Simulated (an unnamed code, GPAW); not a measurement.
# MgBr₂ with PBE in single-zeta orbitals from a Python script

These are simulated results from GPAW 26.7.0, not measurements. The cell was built from a prototype and was relaxed with r2SCAN in plane waves (unnamed code). It may be hypothetical. It is a single sheet, repeated along a and b, with vacuum along c. All runs are without spin polarisation.

The sheet's in-plane cell has a = 3.747 Å, b = 3.747 Å (γ = 120.0°), and its outermost atoms lie 3.33 Å apart along the normal. Around Mg lie 6 Br at 2.73 Å; around Br lie 3 Mg at 2.73 Å.

The basis is minimal: single zeta, one radial function for each shell that the log's basis lists. It describes the filled bands fairly and the empty ones poorly.

The script, run.py:

```python
import json
from ase import Atoms
from gpaw import GPAW, PW, FermiDirac

atoms = Atoms(['Mg', 'Br', 'Br'],
              cell=[[3.74663082, 0.0, 0.0], [-1.87331541, 3.24467747, 0.0], [0.0, 0.0, 30.3318364]],
              scaled_positions=[[0.333333333, 0.666666667, 0.29671794], [0.666666667, 0.333333333, 0.351531795], [0.666666667, 0.333333333, 0.241904084]],
              pbc=True)
calc = GPAW(mode='lcao', basis='sz(dzp)', h=0.2, xc='PBE', kpts={'size': (6, 6, 1), 'gamma': True},
            occupations=FermiDirac(0.02), maxiter=100, legacy_gpaw=True, txt='gpaw.txt')
atoms.calc = calc
res = {'energy': atoms.get_potential_energy(force_consistent=True)}
res['electrons'] = calc.get_number_of_electrons()
res['k'] = calc.get_ibz_k_points().tolist()
res['levels'] = [calc.get_eigenvalues(kpt=i).tolist() for i in range(len(res['k']))]
points = [[0.0, 0.0, 0.0], [0.5, 0.0, 0.0], [0.333333, 0.333333, 0.0]]
bands = calc.fixed_density(kpts=points, symmetry='off', txt='bands.txt')
res['points'] = [bands.get_eigenvalues(kpt=i).tolist() for i in range(len(points))]
json.dump(res, open('results.json', 'w'))
print('free energy (eV):', round(res['energy'], 5))
```

Command: `python run.py`.

The log gpaw.txt, trimmed, then the last line on the terminal. An iter line gives the energy in eV and the logarithms of the changes of orbitals (plane waves alone) and density (c: converged):

```
___ ___ ___ _ _ _
 |   |   |_  | | | |

 | | | | | . | | | |

 |__ |  _|___|_____|  26.7.0
 |___|_|

Input parameters:
  basis: sz(dzp)
  h: 0.2
  kpts: {gamma: True,
         size: (6, 6, 1)}
  maxiter: 100
  mode: lcao
  occupations: {fixmagmom: False,
                name: fermi-dirac,
                width: 0.02}
  xc: PBE

System changes: positions, numbers, cell, pbc, initial_charges, initial_magmoms

Initialize ...

species:
  Mg:
    name:    Magnesium
    Z:       12.0
    valence: 10
    core:    2
    charge:  0.0  # [|e|]
    compensation charges:
      type: gauss
      rc: 0.33  # [Å]
      lmax: 2
    cutoffs:
      filter: 1.86  # [Å]
      core: 0.54  # [Å]
    projectors
    | kind |    occ | energy [eV] | rcut [Å] |

    |------|--------|-------------|----------|

    |   2s |  2.000 |     -79.840 |    1.090 |

    |   3s |  2.000 |      -4.705 |    1.090 |

    |   2p |  6.000 |     -46.613 |    1.085 |

    |   3p |  0.000 |      -1.330 |    1.085 |

    |    d |        |       0.000 |    1.037 |

    LCAO basis set for Mg:
      Name: sz(dzp)
      Number of radial functions: 4
      Number of spherical harmonics: 8
        l=0, rc=2.7969 Bohr: 2s-sz confined orbital
        l=0, rc=9.2344 Bohr: 3s-sz confined orbital
        l=1, rc=3.1406 Bohr: 2p-sz confined orbital
        l=1, rc=12.7188 Bohr: 3p-sz confined orbital
      Number of RI-basis functions 0

  Br:
    name:    Bromine
    Z:       35.0
    valence: 7
    core:    28
    charge:  0.0  # [|e|]
    compensation charges:
      type: gauss
      rc: 0.35  # [Å]
      lmax: 2
    cutoffs:
      filter: 1.98  # [Å]
      core: 2.38  # [Å]
    projectors
    | kind |    occ | energy [eV] | rcut [Å] |

    |------|--------|-------------|----------|

    |   4s |  2.000 |     -20.121 |    1.111 |

    |   4p |  5.000 |      -7.861 |    1.111 |

    |    s |        |       7.091 |    1.111 |

    |    p |        |      19.351 |    1.111 |

    |    d |        |       0.000 |    1.111 |

    LCAO basis set for Br:
      Name: sz(dzp)
      Number of radial functions: 2
      Number of spherical harmonics: 4
        l=0, rc=5.3594 Bohr: 4s-sz confined orbital
        l=1, rc=6.8125 Bohr: 4p-sz confined orbital
      Number of RI-basis functions 0

Reference energy: -147254.140347  # eV

Spin-paired calculation

Convergence criteria:
 Maximum [total energy] change in last 3 cyles: 0.0005 eV / valence electron
 Maximum integral of absolute [dens]ity change: 0.0001 electrons / valence electron
 Maximum integral of absolute [eigenst]ate change: 4e-08 eV^2 / valence electron
 Maximum number of scf [iter]ations: 100
 (Square brackets indicate name in SCF output, whereas a 'c' in
 the SCF output indicates the quantity has converged.)

Symmetries present (total): 6

  ( 1  1  0)  ( 1  0  0)  ( 0  1  0)  ( 0 -1  0)  (-1  0  0)  (-1 -1  0)
  ( 0 -1  0)  ( 0  1  0)  (-1 -1  0)  (-1  0  0)  ( 1  1  0)  ( 1  0  0)
  ( 0  0  1)  ( 0  0  1)  ( 0  0  1)  ( 0  0  1)  ( 0  0  1)  ( 0  0  1)

36 k-points: 6 x 6 x 1 Monkhorst-Pack grid + [1/12,1/12,0.000000]
7 k-points in the irreducible part of the Brillouin zone
       k-points in crystal coordinates                weights
   0:     0.00000000    0.00000000    0.00000000          1/36
   1:     0.16666667    0.00000000    0.00000000          6/36
   2:     0.33333333   -0.16666667    0.00000000          6/36
   3:     0.33333333    0.00000000    0.00000000          6/36
   4:     0.33333333    0.33333333    0.00000000          2/36
   5:     0.50000000    0.33333333    0.00000000         12/36
   6:     0.50000000    0.50000000    0.00000000          3/36

Wave functions: LCAO
  Diagonalizer: Serial LAPACK
  Atomic Correction: dense with blas
  Data-type: complex

Occupation numbers: Fermi-Dirac:
  width: 0.0200  # eV

Eigensolver
   LCAO using direct dense diagonalizer

Densities:
  Coarse grid: 16*16*152 grid
  Fine grid: 32*32*304 grid
  Total Charge: 0.000000

Density mixing:
  Method: separate
  Backend: msr1
  Linear mixing parameter: 0.05
  old densities: 10
  Width of damping distribution: 1.1
  Damping of long wavelength oscillations: 20

Hamiltonian:
  XC and Coulomb potentials evaluated on a 32*32*304 grid
  Using the PBE Exchange-Correlation functional
  Interpolation: tri-quintic (5. degree polynomial)
  Poisson solver: FastPoissonSolver using
    Stencil: 8*3+1=25 point O(h^6) finite-difference Laplacian
    FFT axes: [np.int64(0), np.int64(1), np.int64(2)]
    FST axes: []

XC parameters: PBE with 2 nearest neighbor stencil

Total number of cores used: 1

Number of atoms: 3
Number of atomic orbitals: 16
Number of bands in calculation: 16
Number of valence electrons: 24
Bands to converge: occupied
Positions:
   0 Mg    -0.000000    2.163118    9.000000    ( 0.0000,  0.0000,  0.0000)
   1 Br     1.873315    1.081559   10.662605    ( 0.0000,  0.0000,  0.0000)
   2 Br     1.873315    1.081559    7.337395    ( 0.0000,  0.0000,  0.0000)

Unit cell:
           periodic     x           y           z      points  spacing
  1. axis:    yes    3.746631    0.000000    0.000000    16     0.2028
  2. axis:    yes   -1.873315    3.244677    0.000000    16     0.2028
  3. axis:    yes    0.000000    0.000000   30.331836   152     0.1996

  Lengths:   3.746631   3.746631  30.331836
  Angles:   90.000000  90.000000 120.000000

Effective grid spacing dv^(1/3) = 0.2116

iter:   1    -7.353327        c
iter:   2    -7.252479        c -1.31
iter:   3    -6.791258        c -1.34
iter:   4    -6.785623        c -2.02
iter:   5    -6.784274c       c -2.31
iter:   6    -6.784246c       c -3.37
iter:   7    -6.784244c       c -3.67
iter:   8    -6.784244c       c -5.00c

Converged after 8 iterations.

Energy contributions relative to reference atoms: (reference = -147254.140347)

Kinetic:        +30.178452
Potential:      -26.036328
External:        +0.000000
XC:             -10.978403
Entropy (-ST):   -0.000000
Local:           +0.052035
SIC:             +0.000000
--------------------------
Free energy:     -6.784244
Extrapolated:    -6.784244

Showing only first 2 kpts
 Kpt  Band  Eigenvalues  Occupancy
  0    10     -5.69241    2.00000
  0    11     -5.69125    2.00000
  0    12     -2.16258    0.00000
  0    13      0.71038    0.00000

  1    10     -6.15936    2.00000
  1    11     -5.85092    2.00000
  1    12     -1.37378    0.00000
  1    13      1.82093    0.00000

Fermi level: -2.58461

Gap: 3.529 eV
Transition (v -> c):
  (s=0, k=0, n=11, [0.00, 0.00, 0.00]) -> (s=0, k=0, n=12, [0.00, 0.00, 0.00])
No difference between direct/indirect transitions

free energy (eV): -6.78424
```

The gap in the log is over the mesh alone; results.json adds the listed points. PBE in single-zeta orbitals gives a gap of 3.53 eV. On the same cell, plane-wave PBE (unnamed code, 12×12×1 k points and the special points) gives a gap of 3.82 eV and r2SCAN a gap of 4.59 eV; on shared hosts these took about 16 and 44 core-seconds on the 3-atom cell. Semilocal gaps usually lie below measured ones.

Spin-orbit coupling is left out.
